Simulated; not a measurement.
## An In vacancy and an O vacancy, 2.21 Å apart on the ideal sites in bixbyite In2O3, 78 atoms, charge 0 (first site at 0.534, 0.500, 0.250 in fractions of the cell)

All numbers come from an electronic-structure code (PAW, plane waves, no spin–orbit coupling) at the single k point (¼, ¼, ¼) without its symmetry partners. The atoms were relaxed with PBEsol in a fixed cell; other functionals are single points on those atoms unless said otherwise. The valence top and gap of the host come from its small cell on a dense mesh, with the band extrema sought between the mesh points, lined up by the mean potential, PBEsol gap 1.04 eV, HSE06 gap 2.59 eV.

Cell: a = 10.161 Å, b = 10.161 Å, c = 10.161 Å, α = 90.00°, β = 90.00°, γ = 90.00°.

Nearest atoms after relaxation, from the placed atom (for vacancies from the middle of the vacant sites): O at 2.37 Å, O at 2.39 Å, O at 2.63 Å, In at 2.75 Å, In at 2.76 Å, O at 2.80 Å, O at 3.07 Å, In at 3.07 Å.

Chemical potentials μ are those of reference phases of the elements at zero temperature by the same functional (the usual solids, diamond for C, grey Sn, and the molecules H2, N2, O2, F2, Cl2, Br2 and S8).

```csv
functional,E(defect) − E(host) − Σ nμ + q·E_VBM (eV),monopole (eV),alignment (eV),formation energy at E_F = VBM (eV),moment (μB),"wall time, shared host"
PBEsol,8.61,0.00,0.00,8.61,1.0,7 s on NVIDIA GB200 (relaxation)
```

Question: Estimate the formation energy and moment that HSE06 gives on these atoms.

Answer: 9.13 eV at E_F = VBM, moment 1.0 μB.

HSE06 one-electron levels near the gap (the ten most localised at most), from the host's valence top:

| level (eV) | spin | filling | atoms sharing it | element of the atom with most weight |
| --- | --- | --- | --- | --- |
| 0.07 | up | 1.00 | 10.6 | O |
| 0.09 | down | 1.00 | 13.4 | O |
| 0.16 | up | 1.00 | 13.0 | O |
| 0.17 | down | 1.00 | 14.3 | O |
| 0.24 | up | 1.00 | 8.6 | O |
| 0.24 | down | 1.00 | 9.5 | O |
| 0.35 | up | 1.00 | 3.3 | O |
| 0.37 | down | 1.00 | 3.5 | O |
| 0.46 | down | 1.00 | 6.2 | O |
| 1.30 | down | 0.00 | 3.7 | O |

PBEsol tends to spread a hole over several anions where a hybrid would trap it on one, and single points on PBEsol atoms lack that distortion.

All elements are taken at their own reference at once; growth conditions shift these energies, within the limits that competing phases set.

One k point and a cell of this size can leave errors of several tenths of an eV in such numbers.
